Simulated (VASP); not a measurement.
# Fe (Fd-3m) in VASP: notebook

The runs below take Fe through relaxation of cell and atoms, single point, with BLYP.

Everything below comes from runs of VASP 6.6.1. Logs are shortened: lines on timing, memory, paths and dates and some standing lists are left out, and cuts for length are marked.

## (1) The structure

It takes space group Fd-3m (No. 227, cubic). Conventional cell: a = 5.029 Å, b = 5.029 Å, c = 5.029 Å, α = 90.00°, β = 90.00°, γ = 90.00°. Fe (site symmetry -43m) has 4 Fe at 2.18 Å as nearest neighbours.

The cell was built by a generator and needn't be a form met in nature.

## (2) Relaxation of cell and atoms, BLYP

Input file INCAR:

```
SYSTEM = Fe
PREC = Accurate
ENCUT = 600
EDIFF = 1E-7
ISMEAR = -1
SIGMA = 0.1
LREAL = .FALSE.
LASPH = .TRUE.
NELM = 100
ALGO = Normal
ISIF = 3
LWAVE = .FALSE.
LCHARG = .FALSE.
GGA = B5
ALDAX = 1.0
AGGAX = 1.0
AGGAC = 1.0
ALDAC = 0.0
IBRION = 2
NSW = 80
EDIFFG = -0.01
```

Input file KPOINTS:

```
Automatic mesh
0
G
  11 11 11
  0 0 0
```

Input file POSCAR:

```
Fe
1.0
    0.0000000000      2.5145090540      2.5145090540
    2.5145090540      0.0000000000      2.5145090540
    2.5145090540      2.5145090540      0.0000000000
Fe
2
Direct
    0.1250000000      0.1250000000      0.1250000000
    0.8750000000      0.8750000000      0.8750000000
```

Potentials or basis: VASP PAW PBE potentials, release 64 (Fe).

The run is started by

```
$ cat potpaw_PBE.64/Fe/POTCAR > POTCAR
$ mpirun -np 1 vasp_std > vasp.out
```

OUTCAR:

```text
SYSTEM = Fe
   PREC = Accurate
   ENCUT = 600
   EDIFF = 1E-7
   ISMEAR = -1
   LREAL = .FALSE.
   LASPH = .TRUE.
   NELM = 100
   ISIF = 3
   GGA = B5
   IBRION = 2
   NSW = 80
   EDIFFG = -0.01

 ion  position               nearest neighbor table
   1  0.125  0.125  0.125-   2 2.18   2 2.18   2 2.18   2 2.18
   2  0.875  0.875  0.875-   1 2.18   1 2.18   1 2.18   1 2.18

  LATTYP: Found a face centered cubic cell.
 ALAT       =     5.0290181080

  Lattice vectors:

 A1 = (   0.0000000000,   2.5145090540,   2.5145090540)
 A2 = (   2.5145090540,   0.0000000000,   2.5145090540)
 A3 = (   2.5145090540,   2.5145090540,   0.0000000000)

Analysis of symmetry for initial positions (statically):
=====================================================================
 Subroutine PRICEL returns:
 Original cell was already a primitive cell.

 Routine SETGRP: Setting up the symmetry group for a
 face centered cubic supercell.

 Subroutine GETGRP returns: Found 48 space group operations
 (whereof 12 operations were pure point group operations)
 out of a pool of 48 trial point group operations.

The static configuration has the point symmetry D_3d.
 The point group associated with its full space group is O_h .

Analysis of symmetry for dynamics (positions and initial velocities):
=====================================================================
 Subroutine PRICEL returns:
 Original cell was already a primitive cell.

 Routine SETGRP: Setting up the symmetry group for a
 face centered cubic supercell.

 Subroutine GETGRP returns: Found 48 space group operations
 (whereof 12 operations were pure point group operations)
 out of a pool of 48 trial point group operations.

The dynamic configuration has the point symmetry D_3d.
 The point group associated with its full space group is O_h .

 Subroutine INISYM returns: Found 48 space group operations
 (whereof 12 operations are pure point group operations),
 and found     1 'primitive' translations

----------------------------------------------------------------------------------------

                                     Primitive cell

  volume of cell :      31.7973

  direct lattice vectors                    reciprocal lattice vectors
     0.000000000  2.514509054  2.514509054    -0.198845973  0.198845973  0.198845973
     2.514509054  0.000000000  2.514509054     0.198845973 -0.198845973  0.198845973
     2.514509054  2.514509054  0.000000000     0.198845973  0.198845973 -0.198845973

  length of vectors
     3.556052807  3.556052807  3.556052807     0.344411328  0.344411328  0.344411328

  position of ions in fractional coordinates (direct lattice)
     0.125000000  0.125000000  0.125000000
     0.875000000  0.875000000  0.875000000

  ion indices of the primitive-cell ions
   primitive index   ion index
                 1           1
                 2           2

[... 69 lines left out ...]
   ENCUT  =  600.0 eV  44.10 Ry    6.64 a.u.   7.10  7.10  7.10*2*pi/ulx,y,z
   NELM   =    100;   NELMIN=  2; NELMDL= -5     # of ELM steps
   EDIFF  = 0.1E-06   stopping-criterion for ELM
   LREAL  =      F    real-space projection
   EDIFFG = -.1E-01   stopping-criterion for IOM
   NSW    =     80    number of steps for IOM
   IBRION =      2    ionic relax: 0-MD 1-quasi-New 2-CG
   NFREE  =      1    steps in history (QN), initial steepest desc. (CG)
   ISIF   =      3    stress and relaxation
   ISYM   =      2    0-nonsym 1-usesym 2-fastsym
   POTIM  = 0.5000    time-step for ionic-motion
   TEBEG  =    0.0;   TEEND  =   0.0 temperature during run
   PSTRESS=    0.0 pullay stress
   NELECT =      16.0000    total number of electrons
   NUPDOWN=      -1.0000    fix difference up-down
   EMIN   =  10.00;   EMAX   =-10.00  energy-range for DOS
   EFERMI =   0.00;   METHOD = LEGACY
   ISMEAR =    -1;   SIGMA  =   0.10  broadening in eV -4-tet -1-fermi 0-gaus
   EFERMI_NEDOS =   21; number of points for ismear=-14 and -15
   IALGO  =     38    algorithm
   IMIX   =      4    mixing-type and parameters
     AMIX     =   0.40;   BMIX     =  1.00
     AMIX_MAG =   1.60;   BMIX_MAG =  1.00
  volume/ion in A,a.u.               =      15.90       107.29
  Fermi-wavevector in a.u.,A,eV,Ry     =   1.302122  2.460653 23.068968  1.695521
  Thomas-Fermi vector in A             =   2.433211
   LORBIT       =      0    0 simple, 1 ext, 2 COOP (PROOUT), +10 PAW based schemes
   GGA     = B5    functional components
   LHFCALC =     F    Hartree Fock is set to
   AEXX    =    0.0000 exact exchange contribution
   IVDW    =     0    specifies the selected vdW correction
   LEPSILON=     F    determine dielectric tensor
   LRPA    =     F    only Hartree local field effects (RPA)
 conjugate gradient relaxation of ions
 non-spin polarized calculation
  energy-cutoff  :      600.00
  volume of cell :       31.80
 maximum number of plane-waves:      1071
   NGX = 15   NGY = 15   NGZ = 15

--------------------------------------- Ionic step        1  -------------------------------------------

 number of electron      16.0000002 magnetization

 Free energy of the ion-electron system (eV)
  ---------------------------------------------------
  ext. energy  EPLUGINS =         0.00000000
  ---------------------------------------------------
  free energy    TOTEN  =       -12.53086648 eV

  energy without entropy =      -12.43768779  energy(sigma->0) =      -12.48427713

 E-fermi :   3.3175     XC(G=0): -10.3954

 val. band max:        3.3160775338   @ k =   0.3636   0.1818   0.0000
 cond. band min:       3.3183470404   @ k =   0.4545   0.0909   0.0000
 fundamental gap:      0.0022695066
 Fermi energy:         3.3175245807

 k-point     1 :       0.0000    0.0000    0.0000
  band No.  band energies     occupation
      1      -2.7738      2.00000
      2       0.8927      2.00000
      3       0.8927      2.00000
      4       1.1187      2.00000
      5       1.1187      2.00000
      6       1.1187      2.00000
      7       2.9473      1.95186
      8       2.9473      1.95186
      9       2.9473      1.95186
     10       4.3696      0.00005
     11       4.3696      0.00005
     12      16.7470      0.00000
[... 416 lines left out ...]
--------------------------------------- Ionic step        3  -------------------------------------------

 number of electron      15.9999993 magnetization

 Free energy of the ion-electron system (eV)
  ---------------------------------------------------
  ext. energy  EPLUGINS =         0.00000000
  ---------------------------------------------------
  free energy    TOTEN  =       -12.57200832 eV

  energy without entropy =      -12.48514358  energy(sigma->0) =      -12.52857595

 E-fermi :   3.7833     XC(G=0): -10.6821

 val. band max:        3.7793546474   @ k =   0.4545   0.3636   0.0909
 cond. band min:       3.7850166981   @ k =   0.4545   0.0909   0.0000
 fundamental gap:      0.0056620506
 Fermi energy:         3.7832547147

 k-point     1 :       0.0000    0.0000    0.0000
  band No.  band energies     occupation
      1      -2.5663      2.00000
      2       1.1551      2.00000
      3       1.1551      2.00000
      4       1.4346      2.00000
      5       1.4346      2.00000
      6       1.4346      2.00000
      7       3.3851      1.96337
      8       3.3851      1.96337
      9       3.3851      1.96337
     10       4.9370      0.00002
     11       4.9370      0.00002
     12      17.8223      0.00000
[... 374 lines left out ...]
  FREE ENERGIE OF THE ION-ELECTRON SYSTEM (eV)
  ---------------------------------------------------
  free  energy   TOTEN  =       -12.5720083150 eV

  energy  without entropy=      -12.4851435824  energy(sigma->0) =      -12.52857595

 reached required accuracy - stopping structural energy minimisation
```

OSZICAR:

```text
N       E                     dE             d eps       ncg     rms          rms(c)
DAV:   1     0.926981658596E+02    0.92698E+02   -0.77508E+03  1344   0.173E+03
DAV:   2    -0.910237914530E+01   -0.10180E+03   -0.93250E+02  1344   0.293E+02
DAV:   3    -0.139243667229E+02   -0.48220E+01   -0.42075E+01  1760   0.771E+01
[... 28 lines left out ...]
DAV:   4    -0.125721949988E+02    0.47476E-02   -0.59720E-03  1416   0.101E+00    0.179E-01
DAV:   5    -0.125719886756E+02    0.20632E-03   -0.91898E-04  1864   0.356E-01    0.339E-02
DAV:   6    -0.125720076781E+02   -0.19003E-04   -0.56169E-05  1376   0.131E-01    0.470E-03
DAV:   7    -0.125720083902E+02   -0.71213E-06   -0.18132E-06  1508   0.253E-02    0.848E-04
DAV:   8    -0.125720083150E+02    0.75202E-07   -0.42419E-08   844   0.245E-03
   3 F= -.12572008E+02 E0= -.12528576E+02  d E =-.411418E-01
```

CONTCAR:

```text
Fe
   1.00000000000000
    -0.0000000000000000    2.4661879932400441    2.4661879932400441
     2.4661879932400441    0.0000000000000000    2.4661879932400441
     2.4661879932400441    2.4661879932400441   -0.0000000000000000
  Fe
     2
Direct
     0.1250000000000000    0.1250000000000000    0.1250000000000000
     0.8750000000000000    0.8750000000000000    0.8750000000000000

  0.00000000E+00  0.00000000E+00  0.00000000E+00
  0.00000000E+00  0.00000000E+00  0.00000000E+00
```

Wall time 80 s (1 thread of Intel Xeon Platinum 8375C at 2.90GHz (Ice Lake), shared host); peak memory 0.17 GiB.

Results:

- Free energy: -12.5720 eV
- Relaxed volume: 15.00 Å³/atom
- Relaxed cell: a = 3.488 Å, b = 3.488 Å, c = 3.488 Å, α = 60.00°, β = 60.00°, γ = 60.00°
- Space group after relaxing (to 0.05 Å): Fd-3m (No. 227)
- Energy gained by relaxing: 20.6 meV/atom
- Ionic steps: 3
- Pressure after relaxing: -0.1 GPa
- Band gap on the k mesh: none (metal or under the smearing width)

The path:
| step | energy change (eV) | largest force (eV/Å) | pressure (GPa) | volume (Å³) |
| --- | --- | --- | --- | --- |
| 1 | 0.0000 | 0.0000 | -6.92 | 31.80 |
| 2 | -0.0174 | 0.0000 | 6.32 | 28.74 |
| 3 | -0.0411 | 0.0000 | -0.05 | 30.00 |

Final structure:
```xyz
2
Lattice="0.0000 2.4662 2.4662 2.4662 0.0000 2.4662 2.4662 2.4662 0.0000" Properties=species:S:1:pos:R:3 pbc="T T T"
Fe    0.6165    0.6165    0.6165
Fe    4.3158    4.3158    4.3158
```

Caveat: the PAW data sets were made with another functional, which shifts forces and pressure a little; the run has no spin polarisation. Spin polarisation is off, so any magnetic state and its effect on volume and gap are missing.

## (3) Single point, BLYP

This run uses another cell than the first one, of 16.31 Å³/atom, 1.026 times its volume.

Input file INCAR:

```
SYSTEM = Fe
PREC = Accurate
ENCUT = 520
EDIFF = 1E-7
ISMEAR = -1
SIGMA = 0.1
LREAL = .FALSE.
LASPH = .TRUE.
NELM = 100
ALGO = Normal
ISIF = 2
LWAVE = .FALSE.
LCHARG = .FALSE.
GGA = B5
ALDAX = 1.0
AGGAX = 1.0
AGGAC = 1.0
ALDAC = 0.0
NBANDS = 15
```

Input file KPOINTS:

```
regular mesh
0
G
  12 12 12
  0 0 0
```

Input file POSCAR:

```
Fe
1.0
    0.0000000000      2.5359519175      2.5359519175
    2.5359519175      0.0000000000      2.5359519175
    2.5359519175      2.5359519175      0.0000000000
Fe
2
Direct
    0.1250000000      0.1250000000      0.1250000000
    0.8750000000      0.8750000000      0.8750000000
```

Potentials or basis: VASP PAW PBE potentials, release 64 (Fe).

The run is started by

```
$ cat potpaw_PBE.64/Fe/POTCAR > POTCAR
$ mpirun -np 1 vasp_std > vasp.out
```

It took 47 s on 1 thread of Intel Xeon Platinum 8375C at 2.90GHz (Ice Lake), shared host; peak memory 0.17 GiB.

It converged, with:

- Free energy: -12.4889 eV
- Pressure: -9.3 GPa
- Band gap on the k mesh: none (metal or under the smearing width)

Levels at points of the mesh, in eV from the Fermi level:
| k point | band 4 | band 5 | band 6 | band 7 | band 8 | band 9 | band 10 | band 11 | band 12 | band 13 |
| --- | --- | --- | --- | --- | --- | --- | --- | --- | --- | --- |
| (0.00, 0.00, 0.00) | -2.14 | -2.14 | -2.14 | -0.36 | -0.36 | -0.36 | 1.01 | 1.01 | 13.17 | 13.17 |
| (0.50, 0.00, 0.00) | -2.20 | -2.14 | -2.14 | -0.81 | 0.12 | 0.12 | 0.80 | 0.80 | 2.09 | 9.71 |
| (0.50, 0.50, 0.00) | -2.07 | -1.33 | -1.33 | -0.63 | -0.63 | 0.98 | 0.98 | 2.45 | 2.45 | 5.12 |

Caveat: the PAW data sets were made with another functional, which shifts forces and pressure a little; the run has no spin polarisation. Spin polarisation is off, so any magnetic state and its effect on volume and gap are missing.
